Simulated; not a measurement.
Computed with DFT PBE, scalar-relativistic, plane waves, PAW. All cells share a 420 eV cutoff and Γ-centred k meshes spaced at most about 0.3 Å⁻¹ (2π included). Spin is collinear.

All energies are static (0 K, no zero-point motion).

Compare these two cells of Gd2NF3, each relaxed at this level.

1. (parallel moments up to 6.8 μB)

```xyz
6
Lattice="3.9478 0.0000 0.0000 0.0000 3.9478 0.0000 0.0000 0.0000 5.6751" Properties=species:S:1:pos:R:3 pbc="T T T"
Gd    1.9739    0.0000    4.4323
Gd    0.0000    1.9739    1.2427
N     0.0000    0.0000    0.0000
F     1.9739    1.9739    0.0000
F     1.9739    1.9739    2.8375
F     0.0000    0.0000    2.8375
```

2. (opposed moments near 6.7 μB on the magnetic atoms, averaged by element; signs in the order of the file + + − − 0 0 0 0 0 0 0 0)

```xyz
12
Lattice="5.6269 0.0000 0.0000 0.0000 5.6637 0.0000 0.0000 0.0000 5.6621" Properties=species:S:1:pos:R:3 pbc="T T T"
Gd    4.2201    4.4306    1.2324
Gd    1.4067    1.2331    1.2324
Gd    4.2201    1.2331    4.4297
Gd    1.4067    4.4306    4.4297
N     2.8134    0.0000    0.0000
N     0.0000    0.0000    0.0000
F     2.8134    2.8318    0.0000
F     2.8134    0.0000    2.8310
F     0.0000    0.0000    2.8310
F     0.0000    2.8318    0.0000
F     2.8134    2.8318    2.8310
F     0.0000    2.8318    2.8310
```

Problem. Which would you expect to be lower, and how large is the difference?

Solution. Cell 2 is lower, by 58 meV/atom. Cell 1 has space group P-4m2 (No. 115), 14.7 Å³/atom and a gap of 1.32 eV on its mesh; cell 2 has space group P4_2/mcm (No. 132), 15.0 Å³/atom and a gap of 1.88 eV. Counting F or N atoms around Gd (for each partner element, those within 1.25 times its shortest distance or 1.15 times the sum of covalent radii, where it is the nearest in units of that sum or under 1.3; a plus sign parts groups by distance over the sum of covalent radii), cell 1 has Gd 8 and cell 2 has Gd 2+6. Their magnetic states differ too, which can make part of the margin. In cell 1, Gd has 2 F at 2.33 Å, 2 N at 2.33 Å and 4 F at 2.54 Å; around N lie 4 Gd at 2.33 Å and 6 F at 2.79–2.84 Å; F on its first site is surrounded by 4 Gd at 2.33 Å, 4 N at 2.79 Å and 2 F at 2.84 Å; 2 more sites not described. In cell 2, Gd has 2 N at 2.24 Å, 4 F at 2.46 Å and 2 F at 2.66 Å; N is surrounded by 4 Gd at 2.24 Å, 2 N at 2.81 Å and 4 F at 2.83 Å; F on a site of symmetry 222 is surrounded by 4 Gd at 2.46 Å, 4 F at 2.81–2.83 Å and 2 N at 2.83 Å; 1 more site not described. Both come from invented guesses.

Kohn–Sham gaps at this level usually fall short of measured ones. The 4f shell of Gd is treated without a Hubbard U, which places its levels poorly. Another magnetic order may lie lower. Cells relaxed within their symmetry can be saddle points.
